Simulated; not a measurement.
Method: PBEsol, scalar-relativistic; no spin polarisation; PAW, 420 eV, 10×10×6 k-mesh, Gaussian smearing of 0.05 eV. The datasets are the program's generated set soft_2.

The calculation on XN, where X is one element, gave:

```yaml
Space_group: P6_3/mmc (No. 194)
Conventional_cell: a = 3.989 Å, b = 3.989 Å, c = 4.866 Å, α = 90.00°, β = 90.00°, γ = 120.00°
Volume: 16.76 Å³/atom
Band_gap: 0.61 eV (band path included; the mesh alone gives 0.69 eV)
Smallest_direct_gap: 0.86 eV
Formation_energy_from_the_elements_0_K_uncorrected: -1.72 eV/atom
Bulk_modulus_Birch–Murnaghan: 138 GPa
Pressure_derivative_B0′: 4.2
Shear_modulus_Hill: 52 GPa
Young's_modulus: 140 GPa
Poisson's_ratio: 0.33
Elastically_stable: yes
```

Sites: X on 2c, N on 2d.

Q: Which element is X?
A. Sr
B. Nb
C. Y
D. Zr

A: C. X is Y, so the compound is YN.

This is a trial structure; measured cells of the compound in the Crystallography Open Database are in space group Fm-3m (rock salt).

Kohn–Sham gaps of semilocal functionals lie under measured ones, often by a third or more.

Wall-clock times with 4 atoms in the input, where recorded: PBEsol fixed-volume relaxation (4 runs), 9.4 to 10 s each; PBEsol single point, 19 s; PBEsol elastic-constant run, 2.3 min. They ran on 4 threads (processor not recorded). This isn't a like-for-like benchmark. The program was a development build.
